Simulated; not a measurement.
The calculation used DFT PBE, scalar-relativistic, plane waves, PAW. All cells share a 420 eV cutoff and Γ-centred k meshes spaced about 0.3 Å⁻¹ or finer (0.25 for metals, 2π included). These runs have no spin polarisation.

Temperature and zero-point effects are left out.

Two forms of Cu2S3 were relaxed alike.

A.

```cif
data_structure
_symmetry_space_group_name_H-M 'P-3m1'
_symmetry_Int_Tables_number 164
_cell_length_a 3.4427
_cell_length_b 3.4427
_cell_length_c 8.1540
_cell_angle_alpha 90.000
_cell_angle_beta 90.000
_cell_angle_gamma 120.000
_cell_volume 83.69
loop_
_atom_site_label
_atom_site_type_symbol
_atom_site_symmetry_multiplicity
_atom_site_Wyckoff_symbol
_atom_site_fract_x
_atom_site_fract_y
_atom_site_fract_z
_atom_site_occupancy
Cu1 Cu 2 d 0.33333 0.66667 0.31565 1
S1 S 1 b 0.00000 0.00000 0.50000 1
S2 S 2 d 0.33333 0.66667 0.82322 1
```

B.

```cif
data_structure
_symmetry_space_group_name_H-M 'R-3m:H'
_symmetry_Int_Tables_number 166
_cell_length_a 3.6110
_cell_length_b 3.6110
_cell_length_c 21.5989
_cell_angle_alpha 90.000
_cell_angle_beta 90.000
_cell_angle_gamma 120.000
_cell_volume 243.90
loop_
_atom_site_label
_atom_site_type_symbol
_atom_site_symmetry_multiplicity
_atom_site_Wyckoff_symbol
_atom_site_fract_x
_atom_site_fract_y
_atom_site_fract_z
_atom_site_occupancy
Cu1 Cu 6 c 0.00000 0.00000 0.73254 1
S1 S 6 c 0.66667 0.33333 0.78576 1
S2 S 3 a 0.00000 0.00000 0.00000 1
```

Problem. Which form is favoured at zero pressure, and by what margin per atom?

Solution. B is lower, by 147 meV/atom. A has space group P-3m1 (No. 164), 16.7 Å³/atom and no gap on its mesh; B has space group R-3m (No. 166), 16.3 Å³/atom and no gap. B holds S–S pairs (shortest 2.06 Å); in A the shortest S–S distance is 3.30 Å. In A, Cu is surrounded by 3 S at 2.29 Å and 3 S at 2.49 Å; around S on a site of symmetry -3m lie 6 Cu at 2.49 Å; S on a site of symmetry 3m has 3 Cu at 2.29 Å. In B, around Cu lie 3 S at 2.38 Å and 3 S at 2.52 Å; around S on a site of symmetry 3m lie 1 S at 2.06 Å and 3 Cu at 2.38 Å; S on a site of symmetry -3m has 6 Cu at 2.52 Å. Both come from trial cells of a structure search.

No dispersion correction is applied, so the spacing and binding between layers, chains or molecules are poorly described (P-3m1), and this can change margins and order among such cells. No Hubbard U is applied to the 3d shell of Cu. Trial moments fell under 0.15 μB along the way in P-3m1; another start might hold them. With atoms moved at random, B came back. A had no clear such test and can be a saddle point.

Wall time of the runs, where recorded: PBE cell relaxation (3 runs, 5 atoms), 39 s to 1.9 min each on one thread; PBE phonon run, 13 min on 3 threads. They ran on Arm Neoverse V1. Launch command of the longest: `dft run input.yaml --threads 3 --pin off --max-ram 7680MiB --backend cpu --events-out ev --progress --plain --runs-dir out`. Each time covers all that its run computed. The hosts were shared, and the program was a development build.
